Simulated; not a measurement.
**Electric field gradients in Sr3B2S6**

The cell is a COD entry whose atoms were relaxed with PBE, the cell held.

Space group C2/c (No. 15); a = 10.1870, b = 6.6100, c = 15.4110 Å, β = 102.24°.

| site | Wyckoff | site symmetry | x | y | z |
| --- | --- | --- | --- | --- | --- |
| Sr1 | 8f | 1 | 0.3373 | 0.0142 | 0.4132 |
| Sr5 | 4e | 2 | 0.5000 | 0.5194 | 0.2500 |
| B | 8f | 1 | 0.6385 | 0.1033 | 0.3650 |
| S11 | 8f | 1 | 0.5744 | 0.2989 | 0.4301 |
| S15 | 8f | 1 | 0.6105 | 0.8403 | 0.3929 |
| S19 | 8f | 1 | 0.7225 | 0.1938 | 0.2796 |

One atom of each set is listed; the run and its k-mesh use a cell of 22 atoms with edges of 6.07, 6.07, 15.41 Å.

The numbers come from a DFT calculation (r2SCAN, plane waves and PAW, scalar-relativistic, 500 eV cutoff, Γ-centred 5×5×2 k-points, Fermi–Dirac smearing 0.02 eV).

Conventions: |V_zz| ≥ |V_yy| ≥ |V_xx|, η = (V_xx − V_yy)/V_zz, C_Q = eQV_zz/h. ν_Q = 3|C_Q|/[2I(2I − 1)].

Sr-87: I = 9/2, Q = 305.0 mb; ¹⁰B: I = 3, Q = 84.59 mb; ³³S: I = 3/2, Q = -69.40 mb. Quadrupole moments are those of Pyykkö's year-2017 table.

Q: Give the quadrupolar parameters of the distinct sites.

A: 

| site | atoms | first shell | C_Q (MHz) | η | ν_Q (MHz) |
| --- | --- | --- | --- | --- | --- |
| Sr1 | 4 | 8 S at 3.01–3.16 Å | -16.3 | 0.75 | 0.680 |
| Sr5 | 2 | 8 S at 3.08–3.17 Å | 4.36 | 0.22 | 0.182 |
| B | 4 | 3 S at 1.82–1.84 Å | 5.25 | 0.05 | 0.525 |
| S11 | 4 | 1 B at 1.84 Å; also 4 Sr at 3.03–3.16 Å | -13.5 | 0.92 | 6.77 |
| S15 | 4 | 1 B at 1.83 Å; also 4 Sr at 3.08–3.13 Å | -14.1 | 0.96 | 7.07 |
| S19 | 4 | 1 B at 1.82 Å; also 4 Sr at 3.01–3.17 Å | 15.7 | 0.83 | 7.86 |

At B V_zz stands upright on the plane through its three neighbours (within 1°).

Without spin–orbit coupling (the program notes it for Sr) the gradients can shift by some per cent, and by up to a factor of two, as the program warns. Where η is near 1 the sign of V_zz means little.

Cost: the run behind this (22 atoms in its input) took 1.9 min (wall time) on one thread of AMD EPYC 7R13 (Zen 3). The command was `dft run input.yaml --threads 1 --pin off --max-ram 3072MiB --backend cpu --events-out ev --progress --plain --runs-dir out`. The host was shared with other jobs. The program was a development build.
